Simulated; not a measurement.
# Polymorphs of MgVSe3

Computed with an electronic-structure code, DFT PBE, scalar-relativistic, plane waves, PAW. Settings: cutoff 420 eV, Γ-centred meshes spaced at most about 0.3 Å⁻¹, and about 0.25 Å⁻¹ or finer for metals (2π included), Gaussian smearing. Spin is collinear in cells that carry moments; the others ran without spin or lost their moments.

Energies over the elements count from the elements' standard structures at the same level, with no fitted energy shifts.

All energies are static (0 K, no zero-point motion). Only the structures computed here compete, so a lower one can exist. For metals, differences of a few meV/atom aren't resolved. No Hubbard U is applied to the 3d shell of V. The reference form of Se is held partly by dispersion forces, which this level lacks. Another magnetic order may lie lower.

Invented guesses were relaxed alike, and ends that match in structure, energy and magnetic state were merged. ΔE counts from the first row. Coordination counts Se atoms around Mg and V (those within 1.25 times the shortest such distance or 1.15 times the sum of covalent radii, 1.27 where that leaves under three; a plus sign parts nearer from farther groups). The ends were matched against large subsets of the Crystallography Open Database and the Materials Project, so a missing match doesn't prove that a structure is unreported.

| # | reached from | type and space group | atoms | Å³/atom | coordination | ΔE (meV/atom) | gap on mesh (eV) | moments | in databases |
| --- | --- | --- | --- | --- | --- | --- | --- | --- | --- |
| 1 | a cell proposed by chemical analogy | R-3 (No. 148) | 10 | 21.8 | Mg 6, V 6 | 0 | 0.00 | parallel, 1.2 μB | no match |
| 2 | a cell proposed by chemical analogy | R3c (No. 161) | 10 | 21.4 | Mg 6, V 6 | 7 | 0.00 | parallel, 1.2 μB | no match |
| 3 | a cell proposed by chemical analogy | R-3 (No. 148) | 10 | 21.5 | Mg 6, V 6 | 42 | 0.00 | none | no match |
| 4 | a cell proposed by chemical analogy | Cmcm (No. 63) | 10 | 20.3 | Mg 6+2, V 6 | 60 | 0.00 | parallel, 1.3 μB | no match |

The lowest: Space group R-3 (No. 148), trigonal, a = 6.526 Å, c = 17.730 Å. Mg is surrounded by 6 Se at 2.67–2.78 Å and 1 V at 3.20 Å; V is surrounded by 6 Se at 2.50–2.55 Å and 1 Mg at 3.20 Å; around Se lie 2 V at 2.50–2.55 Å and 2 Mg at 2.67–2.78 Å. Its energy over the elements is −0.77 eV/atom. Whether it is stable depends on the other phases of the system, which aren't compared here. An observed structure of this formula, if there is one, may be missing.

```cif
data_structure
_symmetry_space_group_name_H-M 'P 1'
_symmetry_Int_Tables_number 1
_cell_length_a 7.0088
_cell_length_b 7.0088
_cell_length_c 7.0088
_cell_angle_alpha 55.492
_cell_angle_beta 55.492
_cell_angle_gamma 55.492
_cell_volume 217.97
loop_
_atom_site_label
_atom_site_type_symbol
_atom_site_fract_x
_atom_site_fract_y
_atom_site_fract_z
_atom_site_occupancy
Mg1 Mg 0.34930 0.34930 0.34930 1
Mg2 Mg 0.65070 0.65070 0.65070 1
V1 V 0.16884 0.16884 0.16884 1
V2 V 0.83116 0.83116 0.83116 1
Se1 Se 0.78057 0.42168 0.06028 1
Se2 Se 0.42168 0.06028 0.78057 1
Se3 Se 0.06028 0.78057 0.42168 1
Se4 Se 0.21943 0.57832 0.93972 1
Se5 Se 0.57832 0.93972 0.21943 1
Se6 Se 0.93972 0.21943 0.57832 1
```

The second: Space group R3c (No. 161), trigonal, a = 6.562 Å, c = 17.198 Å. Mg has 6 Se at 2.62–2.77 Å and 1 V at 3.13 Å; V is surrounded by 6 Se at 2.48–2.59 Å and 1 Mg at 3.13 Å; Se has 2 V at 2.48–2.59 Å and 2 Mg at 2.62–2.77 Å. Counting Se atoms around Mg and V, the first and the second both have Mg 6, V 6. Cells relaxed within their symmetry can be saddle points.

```cif
data_structure
_symmetry_space_group_name_H-M 'P 1'
_symmetry_Int_Tables_number 1
_cell_length_a 6.8715
_cell_length_b 6.8715
_cell_length_c 6.8715
_cell_angle_alpha 57.044
_cell_angle_beta 57.044
_cell_angle_gamma 57.044
_cell_volume 213.79
loop_
_atom_site_label
_atom_site_type_symbol
_atom_site_fract_x
_atom_site_fract_y
_atom_site_fract_z
_atom_site_occupancy
Mg1 Mg 0.20583 0.20583 0.20583 1
Mg2 Mg 0.70583 0.70583 0.70583 1
V1 V 0.02371 0.02371 0.02371 1
V2 V 0.52371 0.52371 0.52371 1
Se1 Se 0.63445 0.90240 0.26470 1
Se2 Se 0.26470 0.63445 0.90240 1
Se3 Se 0.90240 0.26470 0.63445 1
Se4 Se 0.13445 0.76470 0.40240 1
Se5 Se 0.40240 0.13445 0.76470 1
Se6 Se 0.76470 0.40240 0.13445 1
```

Some candidate types were left out of the draw beforehand, so a known form may be missing.
